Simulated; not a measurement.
Input

```yaml
crystal:
  lattice:
    - [2.4097477377, 0.0, 0.0]
    - [-1.2048738688, 2.0869027576, 0.0]
    - [0.0, 0.0, 8.4668865617]
  atoms:
    - { symbol: Cr, position: [0.0, 0.0, 0.0] }
    - { symbol: Cr, position: [1.0, 1.0, 0.5] }
    - { symbol: Cr, position: [0.3333333333, 0.6666666667, 0.25] }
    - { symbol: Cr, position: [0.6666666667, 0.3333333333, 0.75] }
hamiltonian:
  xc: revpbe
  pseudopotentials:
    kind: paw
    paw:
      Cr: "pseudopotentials/Cr.paw"
basis:
  ecutwfc: 420
  fft_grid_basis: typed
kpoints:
  mp_grid: { grid: [16, 16, 4], shift: [0, 0, 0] }
magnetization:
  spin_polarized: false
scf:
  occupations: { method: fermi_dirac, width: 0.1 }
  lower_state_search: "off"
output:
  stress: true
  write_density: true
  write_potential: true
  elf: true
  volumetric_format: npy
```

and its output:

```
Engine: dft, aarch64-unknown-linux-gnu
Pseudopotentials: kind: paw
Pseudopotential: Cr, paw, valence charge 14, recommended cutoff 420 eV (normal) 
Functional definition: revPBE
  parameter kappa = 1.245
  parameter beta = 0.06672455060314922
  exchange = pbe_x(kappa = kappa, mu = beta*pi^2/3)
  correlation = pbe_c(beta = beta)
Crystal: 4 atoms, lattice volume = 42.579 Å³
Basis set: ecut = 420 eV, 815 PW (Γ)
Bands: 34, of which v1, the nominal top of the filled ones, is band 28 counted from 1 (27 counted from 0)
Symmetry: 24 space group operations
Space group: P63/mmc (ITA 194), of the structure as read, at distance tolerance 3.5e-5 Å
k-points: 90 of 1024
Non-local potential: Cr, projectors of the file, l = 0: 3, l = 1: 2, l = 2: 3, l = 3: 1
PAW form: soft (Blöchl's): semilocal exchange-correlation on the pseudo side does not see the compensation charge
PAW frozen core: Cr, regenerated for the run's functional, and the local potential with it (the file was generated under x = pbe(κ = 0.804, μ = 0.2195149727645171), c = pbe(β = 0.06672455060314922))
PAW one-centre angular grid: Cr, 590 points (default); XC on 64 Gauss nodes
Initial density: superposition of atomic densities (neutral atoms: chi_scale 0, normalization atom), corrected by the library's trained network
Initial wavefunctions: pseudopotential atomic-orbital guess
Functional: x = revpbe(κ = 1.245, μ = 0.2195149727645171), c = pbe(β = 0.06672455060314922)
SCF iter   1: F=—  HF=-13521.699395 eV  |F-HF|=—  |Δ(HF+E_count)|=         —  Δρ=8.05e-3  dr2=2.25e-2  ethr=1.77e-3  ⟨swp⟩=3.3  Hψ=8785  notcnv=0
SCF iter   2: F=—  HF=-13521.697011 eV  |F-HF|=—  |Δ(HF+E_count)|=   2.38e-3  Δρ=3.63e-3  dr2=5.89e-3  ethr=4.02e-5  ⟨swp⟩=2.1  Hψ=4622  notcnv=0
SCF iter   3: F=—  HF=-13521.696762 eV  |F-HF|=—  |Δ(HF+E_count)|=   2.49e-4  Δρ=8.57e-4  dr2=2.71e-4  ethr=1.05e-5  ⟨swp⟩=1.2  Hψ=3096  notcnv=0
SCF iter   4: F=—  HF=-13521.696750 eV  |F-HF|=—  |Δ(HF+E_count)|=   1.20e-5  Δρ=1.65e-4  dr2=5.92e-6  ethr=4.85e-7  ⟨swp⟩=2.0  Hψ=4119  notcnv=0
SCF iter   5: F=—  HF=-13521.696745 eV  |F-HF|=—  |Δ(HF+E_count)|=   5.51e-6  Δρ=6.41e-5  dr2=1.07e-6  ethr=1.06e-8  ⟨swp⟩=2.1  Hψ=4386  notcnv=0
SCF iter   6: F=—  HF=-13521.696745 eV  |F-HF|=—  |Δ(HF+E_count)|=   1.44e-7  Δρ=2.23e-5  dr2=1.40e-7  ethr=1.90e-9  ⟨swp⟩=2.4  Hψ=5473  notcnv=0
SCF iter   7: F=-13521.696745 eV  HF=-13521.696745 eV  |F-HF|=3.87e-10  |Δ(HF+E_count)|=   5.03e-8  Δρ=2.61e-6  dr2=2.07e-9  ethr=1.79e-10  ⟨swp⟩=6.9  Hψ=15821  notcnv=0
SCF 1 converged in 7 iterations: F = -13521.696745 eV  dr2 = 2.07e-9
SCF converged after 7 iterations
Free energy (F): -13521.696745 eV
Harris-Foulkes:  -13521.696745 eV  (|F-HF|=3.87e-10)
Internal energy: -13521.507937 eV  (E = F + TS)
E sigma→0 (E₀):  -13521.602341 eV
Entropy (-TS):   -0.188808 eV (-47.202 meV/atom)
Fermi energy:    21.247776 eV
--- Per-component energies (eV) ---
  E_band       = -463.960415
  E_kinetic    = 1387.803753
  E_local      = -4434.823380  (includes V_loc(G=0)·N_el)
  E_nonlocal   = 317.922119
  E_hartree    = 1975.047038
  E_xc         = -564.739845
  E_vxc        = -720.290824  (∫ρ·V_xc dr)
  E_paw        = -4797.236149  (= ΣΔE_a)
  E_vpaw       = -964.665759  (= ΣTr[D̂ρ^β])
  E_aug_tail   = 0.001554  (compensation charges beyond the density's cutoff)
  E_ewald      = -7405.337329
  E_core_change = -0.145697  (= ΣΔE_core)
  E_smearing   = -0.188808  (= −TS)
  E_closure    = -0.000000  (closes the sum)
  Σ components = -13521.696745   (vs F -13521.696745, Δ=0.00e0)
--- Stress (GPa, compression-positive) ---
       38.710414       0.000000       0.000000
        0.000000      38.710414       0.000000
        0.000000       0.000000      35.391340
  P = ⅓ Tr σ = 37.6041 GPa (376.041 kbar)
--- Band table (eV; the first three rows and the last of 90) ---
  k-point 0: bands = ["-50.4253", "-50.3324", "-50.3164", "-50.2219", "-22.1548", "-21.6623", "-21.6526", "-21.1405", "-21.0259", "-21.0259", "-20.9845", "-20.9845", "-20.9666", "-20.9666", "-20.9248", "-20.9248", "13.2750", "15.4127", "15.4209", "16.7670", "19.4821", "19.5028", "19.9786", "20.6888", "20.6888", "20.7915", "20.7915", "20.9939", "20.9939", "21.1196", "21.1196", "21.3230", "22.5593", "22.5593"]
  k-point 1: bands = ["-50.4177", "-50.3639", "-50.2847", "-50.2297", "-22.1176", "-21.8500", "-21.4620", "-21.1806", "-21.0222", "-21.0222", "-20.9966", "-20.9966", "-20.9545", "-20.9545", "-20.9285", "-20.9285", "13.4337", "14.5931", "16.1509", "16.7362", "19.5811", "19.6794", "19.9193", "20.7158", "20.7158", "20.8026", "20.8026", "20.9771", "20.9771", "20.9822", "21.0806", "21.0806", "22.6206", "22.6206"]
  k-point 2: bands = ["-50.3961", "-50.3961", "-50.2519", "-50.2519", "-22.0110", "-22.0110", "-21.2941", "-21.2941", "-21.0118", "-21.0118", "-21.0118", "-21.0118", "-20.9391", "-20.9391", "-20.9391", "-20.9391", "13.8922", "13.8922", "16.5817", "16.5817", "19.7642", "19.7642", "20.2582", "20.2582", "20.7770", "20.7770", "20.7770", "20.7770", "21.0024", "21.0024", "21.0024", "21.0024", "22.7707", "22.7707"]
  k-point 89: bands = ["-50.0736", "-50.0736", "-50.0539", "-50.0539", "-21.9217", "-21.9217", "-21.8645", "-21.8645", "-21.7336", "-21.7336", "-21.6675", "-21.6675", "-21.3795", "-21.3795", "-21.3322", "-21.3322", "17.9935", "17.9935", "18.6314", "18.6314", "18.7917", "18.7917", "18.9168", "18.9168", "20.0304", "20.0304", "20.0518", "20.0518", "21.5546", "21.5546", "22.3163", "22.3163", "23.5541", "23.5541"]
```

Time and hardware: the revPBE equation of state behind this (4 atoms in its input) needed 6.9 s on 2 threads of Arm Neoverse N1. The host was shared, so the time is rough. The program was a development build.
